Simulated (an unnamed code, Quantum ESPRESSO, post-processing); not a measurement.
# LiH(001): dielectric constant from slabs in a field, part 5 of 7

Wanted: electronic and ionic screening from finite-field slabs, the first being LiH(001), 5 layers.

Quantum ESPRESSO 7.5; plane-wave DFT, LDA, GBRV ultrasoft pseudopotentials; geometry by the unnamed code with PAW datasets.

So far. Step 7 (Clamped-ion dielectric constant from the field inside …): ε = 0.1000 / 0.0212 = 4.72. Step 8 (Relaxing the ions, 5 layers: ions relaxed in a field of …): The relaxation lowers the energy by 2 meV an atom.

## Step 10: Relaxing the ions, 5 layers: ions relaxed in a field of 0.1 V/Å

Then it is relaxed in the field: cations and anions move against each other.

The input, n5.r1.in:

```
&control
  prefix = 'n5.r1'
  outdir = './out'
  pseudo_dir = './pseudo'
  nstep = 30
  forc_conv_thr = 5e-05
  calculation = 'relax'
  tefield = .true.
  dipfield = .true.
  etot_conv_thr = 1e-07
/
&system
  ibrav = 0
  nat = 10
  ntyp = 2
  ecutwfc = 40
  ecutrho = 200
  occupations = 'fixed'
  edir = 3
  emaxpos = 0.97
  eopreg = 0.04
  eamp = 0.00194469
/
&electrons
  conv_thr = 1e-10
  mixing_beta = 0.5
  electron_maxstep = 120
/
&ions
/
ATOMIC_SPECIES
  Li  6.9400  li_lda_v1.4.uspp.F.UPF
  H   1.0080  h_lda_v1.4.uspp.F.UPF
CELL_PARAMETERS angstrom
  2.82842712470000 0.00000000000000 0.00000000000000
  0.00000000000000 2.82842712470000 0.00000000000000
  0.00000000000000 0.00000000000000 24.00000000000000
ATOMIC_POSITIONS crystal
  Li  0.000000000000 0.000000000000 0.335481629315
  H   0.500000000000 0.500000000000 0.333157298721
  Li  0.500000000000 0.500000000000 0.416594117981
  H   -0.000000000000 0.000000000000 0.416850447819
  Li  -0.000000000000 0.000000000000 0.499999968478
  H   0.500000000000 0.500000000000 0.500000070519
  Li  0.500000000000 0.500000000000 0.583405803976
  H   -0.000000000000 0.000000000000 0.583149634308
  Li  0.000000000000 0.000000000000 0.664518293867
  H   0.500000000000 0.500000000000 0.666842735015
K_POINTS automatic
  8 8 1 0 0 0
```

Run with:

```
OMP_NUM_THREADS=1 mpirun -n 4 pw.x -nk 4 -in n5.r1.in > n5.r1.out
```

Numbers of over 12 decimals in the logs are rounded to 6 here.

Output:

```text
[banner, memory and clock lines left out]
Program PWSCF v.7.5 starts
[citation notice left out]

[...]
bravais-lattice index     =            0
     lattice parameter (alat)  =       5.3450  a.u.
     unit-cell volume          =    1295.6802 (a.u.)^3
     number of atoms/cell      =           10
     number of atomic types    =            2
     number of electrons       =        20.00
     number of Kohn-Sham states=           10
     kinetic-energy cutoff     =      40.0000  Ry
     charge density cutoff     =     200.0000  Ry
     scf convergence threshold =      1.0E-10
     mixing beta               =       0.5000
     number of iterations used =            8  plain     mixing
     energy convergence thresh.=      1.0E-07
     force convergence thresh. =      5.0E-05
     Exchange-correlation=  SLA  PZ   NOGX NOGC
                           (   1   1   0   0   0   0   0)
     nstep                     =           30

[...]
PseudoPot. # 1 for Li read from file:
     ./pseudo/li_lda_v1.4.uspp.F.UPF
     Pseudo is Ultrasoft, Zval =  3.0
     Generated by new atomic code, or converted to UPF format
     Using radial grid of  751 points,  5 beta functions with:
                l(1) =   0
                l(2) =   0
                l(3) =   0
                l(4) =   1
                l(5) =   1
     Q(r) pseudized with 10 coefficients,  rinner =    1.150   1.150   1.150

     PseudoPot. # 2 for H  read from file:
     ./pseudo/h_lda_v1.4.uspp.F.UPF
     Pseudo is Ultrasoft, Zval =  1.0
     Generated by new atomic code, or converted to UPF format
     Using radial grid of  615 points,  2 beta functions with:
                l(1) =   0
                l(2) =   0
     Q(r) pseudized with  8 coefficients,  rinner =    0.700

     atomic species   valence    mass     pseudopotential
     Li                3.00     6.94000     Li( 1.00)
     H                 1.00     1.00800     H ( 1.00)

     No symmetry found

[...]
number of k points=    34
[...]
Dense  grid:    61509 G-vectors     FFT dimensions: (  25,  25, 216)

     Smooth grid:    44211 G-vectors     FFT dimensions: (  24,  24, 192)

     Initial potential from superposition of free atoms

     starting charge      17.7462, renormalised to      20.0000

     negative rho (up, down):  9.305E-05 0.000E+00

     Adding external electric field

     Computed dipole along edir(3) :
        Dipole               -0.0000 Ry au,         -0.0000 Debye
        Dipole field         -0.0000 Ry au,

        E field amplitude [Ha a.u.]:  1.9447E-03
        Potential amp.        0.1693 Ry
        Total length         43.5393 bohr

     Starting wfcs are   30 randomized atomic wfcs

     Self-consistent Calculation

     iteration #  1     ecut=    40.00 Ry     beta= 0.50
     Davidson diagonalization with overlap
     ethr =  1.00E-02,  avg # of iterations =  1.0

     negative rho (up, down):  1.479E-05 0.000E+00

     Adding external electric field

     Computed dipole along edir(3) :
        Dipole                0.0852 Ry au,          0.2164 Debye
        Dipole field          0.0008 Ry au,

        E field amplitude [Ha a.u.]:  1.9447E-03
        Potential amp.        0.0974 Ry
        Total length         43.5393 bohr

     total energy              =     -77.51320159 Ry
     estimated scf accuracy    <       0.80125895 Ry

     iteration #  2     ecut=    40.00 Ry     beta= 0.50
[...]
negative rho (up, down):  3.886E-05 0.000E+00

[...]
Dipole                0.0911 Ry au,          0.2317 Debye
[...]
E field amplitude [Ha a.u.]:  1.9447E-03
[...]
total energy              =     -77.48207388 Ry
     estimated scf accuracy    <       0.12063447 Ry

     iteration #  3     ecut=    40.00 Ry     beta= 0.50
[...]
negative rho (up, down):  5.243E-05 0.000E+00

[...]
Dipole                0.0709 Ry au,          0.1802 Debye
[...]
E field amplitude [Ha a.u.]:  1.9447E-03
[...]
total energy              =     -77.52835543 Ry
     estimated scf accuracy    <       0.00901118 Ry

     iteration #  4     ecut=    40.00 Ry     beta= 0.50
[...]
negative rho (up, down):  8.567E-05 0.000E+00

[...]
Dipole                0.0651 Ry au,          0.1654 Debye
[...]
E field amplitude [Ha a.u.]:  1.9447E-03
[...]
total energy              =     -77.52976048 Ry
     estimated scf accuracy    <       0.00383869 Ry

     iteration #  5     ecut=    40.00 Ry     beta= 0.50
[...]
negative rho (up, down):  1.019E-04 0.000E+00

[...]
Dipole                0.0727 Ry au,          0.1847 Debye
[...]
E field amplitude [Ha a.u.]:  1.9447E-03
[...]
total energy              =     -77.53008259 Ry
     estimated scf accuracy    <       0.00052533 Ry

     iteration #  6     ecut=    40.00 Ry     beta= 0.50
[...]
negative rho (up, down):  1.033E-04 0.000E+00

[...]
Dipole                0.0724 Ry au,          0.1840 Debye
[...]
E field amplitude [Ha a.u.]:  1.9447E-03
[...]
total energy              =     -77.53016036 Ry
     estimated scf accuracy    <       0.00001153 Ry

[...]
iteration # 13     ecut=    40.00 Ry     beta= 0.50
[...]
negative rho (up, down):  1.058E-04 0.000E+00

[...]
Dipole                0.0715 Ry au,          0.1816 Debye
[...]
E field amplitude [Ha a.u.]:  1.9447E-03
[...]
total energy              =     -77.53017404 Ry
     estimated scf accuracy    <          5.6E-10 Ry

     iteration # 14     ecut=    40.00 Ry     beta= 0.50
[...]
negative rho (up, down):  1.058E-04 0.000E+00

[...]
Dipole                0.0715 Ry au,          0.1816 Debye
[...]
E field amplitude [Ha a.u.]:  1.9447E-03
[...]
total energy              =     -77.53017404 Ry
     estimated scf accuracy    <          8.2E-10 Ry

     iteration # 15     ecut=    40.00 Ry     beta= 0.50
[...]
negative rho (up, down):  1.058E-04 0.000E+00

[...]
Dipole                0.0715 Ry au,          0.1817 Debye
[...]
E field amplitude [Ha a.u.]:  1.9447E-03
[...]
total energy              =     -77.53017404 Ry
     estimated scf accuracy    <          2.1E-10 Ry

     iteration # 16     ecut=    40.00 Ry     beta= 0.50
[...]
negative rho (up, down):  1.058E-04 0.000E+00

[...]
Dipole                0.0715 Ry au,          0.1817 Debye
[...]
E field amplitude [Ha a.u.]:  1.9447E-03
[...]
End of self-consistent calculation

          k = 0.0000 0.0000 0.0000 (  5515 PWs)   bands (ev):

   -46.0473 -45.8911 -45.8317 -45.7845 -45.7034  -7.7931  -7.1402  -6.1396
    -4.8761  -3.4210

          k = 0.0000 0.1250 0.0000 (  5581 PWs)   bands (ev):

   -46.0445 -45.8881 -45.8278 -45.7829 -45.7014  -7.6145  -6.9729  -5.9913
    -4.7635  -3.3923

[...]
highest occupied level (ev):    -1.8895

!    total energy              =     -77.53017404 Ry
     estimated scf accuracy    <          2.8E-12 Ry

     The total energy is the sum of the following terms:
     one-electron contribution =    -505.26078981 Ry
     hartree contribution      =     246.88453466 Ry
     xc contribution           =     -19.59538297 Ry
     ewald contribution        =     200.44169251 Ry
     electric field correction =      -0.00022844 Ry

     convergence has been achieved in  16 iterations

     Forces acting on atoms (cartesian axes, Ry/au):

     atom    1 type  1   force =     0.00000002    0.00000004    0.00306852
     atom    2 type  2   force =    -0.00000001    0.00000000    0.00245018
     atom    3 type  1   force =     0.00000000   -0.00000001    0.00079476
     atom    4 type  2   force =    -0.00000001    0.00000000   -0.00100626
     atom    5 type  1   force =     0.00000001   -0.00000002    0.00084908
     atom    6 type  2   force =    -0.00000000   -0.00000000   -0.00084011
     atom    7 type  1   force =    -0.00000001   -0.00000001    0.00091521
     atom    8 type  2   force =    -0.00000000    0.00000001   -0.00065700
     atom    9 type  1   force =    -0.00000000   -0.00000001   -0.00134726
     atom   10 type  2   force =     0.00000000   -0.00000000   -0.00422712

     Total force =     0.006280     Total SCF correction =     0.000003

     BFGS Geometry Optimization
     Energy error            =      3.9E-05 Ry
     Gradient error          =      4.2E-03 Ry/Bohr

     number of scf cycles    =   1
     number of bfgs steps    =   0

     energy             new  =     -77.5301740426 Ry

     new trust radius        =       0.0042271153 bohr
     new conv_thr            =            1.0E-10 Ry

ATOMIC_POSITIONS (crystal)
Li               0.0000000030        0.0000000078        0.3355492872
H                0.4999999990        0.5000000004        0.3332113229
Li               0.5000000007        0.4999999985        0.4166116417
H               -0.0000000011        0.0000000001        0.4168282607
Li               0.0000000023       -0.0000000040        0.5000186899
H                0.4999999994        0.4999999999        0.4999815469
Li               0.4999999977        0.4999999975        0.5834259835
H               -0.0000000006        0.0000000010        0.5831351480
Li              -0.0000000006       -0.0000000011        0.6644885880
H                0.5000000003        0.4999999998        0.6667495311

[...]
NEW-OLD atomic charge density approx. for the potential

     negative rho (up, down):  1.057E-04 0.000E+00

     Adding external electric field

     Computed dipole along edir(3) :
        Dipole                0.0734 Ry au,          0.1866 Debye
        Dipole field          0.0007 Ry au,

        E field amplitude [Ha a.u.]:  1.9447E-03
        Potential amp.        0.1073 Ry
        Total length         43.5393 bohr

[...]
!    total energy              =     -77.53021199 Ry
[...]
Total force =     0.005998     Total SCF correction =     0.000003
[...]
number of bfgs steps    =   1
[...]
energy             new  =     -77.5302119918 Ry
[...]
WARNING: bfgs curvature condition failed, Theta= 0.839
     new trust radius        =       0.0046498268 bohr
[...]
!    total energy              =     -77.53025187 Ry
[...]
Total force =     0.005714     Total SCF correction =     0.000007
[...]
number of bfgs steps    =   2
[...]
energy             new  =     -77.5302518707 Ry
[...]
new trust radius        =       0.0069747402 bohr
[...]
!    total energy              =     -77.53030876 Ry
[...]
Total force =     0.005341     Total SCF correction =     0.000010
[...]
number of bfgs steps    =   3
[...]
energy             new  =     -77.5303087555 Ry
[...]
new trust radius        =       0.0104621103 bohr
[...]
!    total energy              =     -77.53038886 Ry
[...]
Total force =     0.004883     Total SCF correction =     0.000002
[...]
number of bfgs steps    =   4
[...]
energy             new  =     -77.5303888634 Ry
[...]
new trust radius        =       0.0156931654 bohr
[...]
!    total energy              =     -77.53049405 Ry
[...]
Total force =     0.004414     Total SCF correction =     0.000008
[...]
number of bfgs steps    =   5
[...]
energy             new  =     -77.5304940458 Ry
[...]
new trust radius        =       0.0235397481 bohr
[...]
!    total energy              =     -77.53146741 Ry
[...]
Total force =     0.001336     Total SCF correction =     0.000008
[...]
number of bfgs steps    =  17
[...]
energy             new  =     -77.5314674066 Ry
[...]
new trust radius        =       0.0055481976 bohr
[...]
Self-consistent Calculation

     iteration #  1     ecut=    40.00 Ry     beta= 0.50
     Davidson diagonalization with overlap
     ethr =  1.00E-06,  avg # of iterations =  3.0

     Threshold (ethr) on eigenvalues was too large:
     Diagonalizing with lowered threshold

     Davidson diagonalization with overlap
     ethr =  1.43E-08,  avg # of iterations =  4.6

     negative rho (up, down):  1.124E-04 0.000E+00

     Adding external electric field

     Computed dipole along edir(3) :
        Dipole                0.0798 Ry au,          0.2029 Debye
        Dipole field          0.0008 Ry au,

        E field amplitude [Ha a.u.]:  1.9447E-03
        Potential amp.        0.1019 Ry
        Total length         43.5393 bohr

     total energy              =     -77.53146891 Ry
     estimated scf accuracy    <       0.00001019 Ry

[...]
iteration #  8     ecut=    40.00 Ry     beta= 0.50
[...]
negative rho (
```

Numbers from this step:

- free energy: -1054.8695 eV
- dipole along the normal: 0.04339 e·Å
- valence top, on the run's zero: -1.987 eV

Against the field-free geometry the cations move by +0.0029 Å and the anions by -0.0029 Å along the field, on average.

## Step 11: Potential by pp.x, 5 layers

The input, n5.r1.pot.in:

```
&inputpp
  prefix = 'n5.r1'
  outdir = './out'
  filplot = 'n5.r1.pot.dat'
  plot_num = 11
/
```

Run with:

```
OMP_NUM_THREADS=1 mpirun -n 4 pp.x -in n5.r1.pot.in > n5.r1.pot.out
```

Numbers from this step:

| Quantity | Value |
| --- | --- |
| slope of the potential above | 0.1000 eV/Å |
| upper vacuum line continued to the top atoms, over the valence top | 4.087 eV |
| slope of the potential below | 0.09997 eV/Å |
| lower vacuum line continued to the bottom atoms, over the valence top | 4.292 eV |

The slope in the vacuum is 0.100 eV/Å for an applied 0.10 V/Å, as it should be.

## Step 12: Relaxed-ion response of the slab in a field, 5 layers

Read from the output:

- polarisability a cell: 6.248 Å³
- sheet polarisability 4πα/A: 9.815 Å
- change of slope inside: 0.008728 eV/Å
- dielectric constant: 11.46

Running mean over one layer period, set to zero at the slab's centre. Change of the potential energy, second field less first against z:

z (Å), change of the potential energy, second field less first (eV) and a bar from the least value:
```
        0     -0.169 ###########
        1     -0.587 
        2     -0.508 ##
        3     -0.408 #####
        4     -0.308 ########
        5     -0.209 ##########
        6     -0.114 #############
        7     -0.043 ###############
        8     -0.026 ###############
        9     -0.025 ###############
       10     -0.019 ################
       11     -0.010 ################
       12      0.000 ################
       13      0.008 ################
       14      0.020 #################
       15      0.024 #################
       16      0.029 #################
       17      0.052 #################
       18      0.117 ###################
       19      0.212 ######################
       20      0.311 #########################
       21      0.411 ###########################
       22      0.511 ##############################
       23      0.419 ###########################
```

With free ions the inner slope is small and wavy, so this ratio hangs on the window of the fit and is not taken as the result.

ε = 0.1000 / 0.0087 = 11.46.

## Step 13: Geometry from the unnamed code, 9 layers

Level of this step: plane-wave DFT, PBE, unnamed-code PAW (unnamed code).

System of this step: LiH(001), 9 layers. The cell holds 18 atoms: 9 Li and 9 H. Cell: a = 2.828 Å, b = 2.828 Å, c = 32.000 Å, α = 90.0°, β = 90.0°, γ = 90.0°. It derives from LiH. Vacuum lies along c.

The input, input.yaml:

```yaml
crystal:
  lattice:
    - [2.8284271247, 0.0, 0.0]
    - [0.0, 2.8284271247, 0.0]
    - [0.0, 0.0, 32.0]
  atoms:
    - { symbol: Li, position: [0.0, 0.0, 0.25] }
    - { symbol: H, position: [0.5, 0.5, 0.25] }
    - { symbol: Li, position: [0.5, 0.5, 0.3125] }
    - { symbol: H, position: [0.0, 0.0, 0.3125] }
    - { symbol: Li, position: [0.0, 0.0, 0.375] }
    - { symbol: H, position: [0.5, 0.5, 0.375] }
    - { symbol: Li, position: [0.5, 0.5, 0.4375] }
    - { symbol: H, position: [0.0, 0.0, 0.4375] }
    - { symbol: Li, position: [0.0, 0.0, 0.5] }
    - { symbol: H, position: [0.5, 0.5, 0.5] }
    - { symbol: Li, position: [0.5, 0.5, 0.5625] }
    - { symbol: H, position: [0.0, 0.0, 0.5625] }
    - { symbol: Li, position: [0.0, 0.0, 0.625] }
    - { symbol: H, position: [0.5, 0.5, 0.625] }
    - { symbol: Li, position: [0.5, 0.5, 0.6875] }
    - { symbol: H, position: [0.0, 0.0, 0.6875] }
    - { symbol: Li, position: [0.0, 0.0, 0.75] }
    - { symbol: H, position: [0.5, 0.5, 0.75] }
kpoints:
  mp_grid: { grid: [8, 8, 1] }
hamiltonian:
  xc: pbe
scf:
  occupations: { method: fixed }
  convergence: { dr2_threshold: 1.0e-09 }
efield:
  axis: 3
  dipole_correction: true
  ramp_position: 0.97
  ramp_width: 0.04
relax:
  f_tol: 0.003
output:
  write_potential: true
  write_density: true
  volumetric_format: npy
```

Run with:

```
dft run input.yaml --threads 4 --pin off --max-ram 8192MiB --backend cpu --events-out ev --progress --plain --runs-dir out
```

Output:

```text
[...]
Crystal: 18 atoms, lattice volume = 256.000 Å³
Basis set: ecut = 420 eV, 5063 PW (Γ), exchange–correlation on 40×40×432 points (8 copies of the dense FFT grid, shifted against one another)
Bands: 36, of which v1, the nominal top of the filled ones, is band 18 counted from 1 (17 counted from 0)
Symmetry: 8 space group operations
k-points: 15 of 64
[...]
- { symbol: H, position: [0.5, 0.5, 0.500000] }
    - { symbol: Li, position: [0.5, 0.5, 0.562625] }
    - { symbol: H, position: [0, 0.0, 0.562618] }
    - { symbol: Li, position: [0, 0.0, 0.625210] }
    - { symbol: H, position: [0.5, 0.5, 0.625223] }
    - { symbol: Li, position: [0.5, 0.5, 0.687805] }
    - { symbol: H, position: [0, 0.0, 0.687606] }
    - { symbol: Li, position: [0, 0.0, 0.748620] }
    - { symbol: H, position: [0.5, 0.5, 0.750346] }
[key lines of the parts left out:]
SCF converged after 6 iterations
Free energy (F): -1992.206617 eV
Fermi energy:    -1.106609 eV
Dipole field:    D = -0.000000 V/Å  (p = -0.000000 e·Å, saw-weighted, corrected)
Work function:   Φ+ = 4.1005 eV   Φ− = 4.1004 eV
```

It took 9.7 s on 4 threads; peak memory 0.53 GiB; 37 s of CPU time.

Step by step:

```
step  energy less that of the first step (eV)  largest force component (eV/Å)
   1                                   0.0000                          0.1711
   2                                   0.0294                          0.2967
   3                                  -0.0093                          0.0108
   4                                  -0.0094                          0.0003
```

Relaxation step 2 was tried and not accepted.

The atoms that moved most (Å):

```
atom     dx     dy      dz  length
Li17  0.000  0.000  -0.044   0.044
 Li1  0.000  0.000   0.044   0.044
 H18  0.000  0.000   0.011   0.011
  H2  0.000  0.000  -0.011   0.011
 Li3  0.000  0.000  -0.010   0.010
Li15  0.000  0.000   0.010   0.010
 H14  0.000  0.000   0.007   0.007
  H6  0.000  0.000  -0.007   0.007
```

Read from the output:

* free energy: -1992.2066 eV
* gap by band count: 2.388 eV
* dipole along the normal: -3.66e-7 e·Å
* valence top, on the run's zero: -1.107 eV
* vacuum level at the upper face over the valence top of the mesh: 4.100 eV
* vacuum level at the lower face over the valence top of the mesh: 4.100 eV

[end of part 5 of 7]

[Logs are printed without paths, hosts, clocks, repeated set-up lines and the standing remarks that a program may print on its own settings, such as how far it seeks lower states.]

[Hosts, paths, dates, database ids (printed as entryN), source tags and the programs' standing remarks are cut or masked in the printed files.]

[Maps of the electrostatic potential energy from the unnamed code leave out the sawtooth potential of an applied field or a dipole correction, so their vacuum need not be flat; planar profiles and work functions include it.]
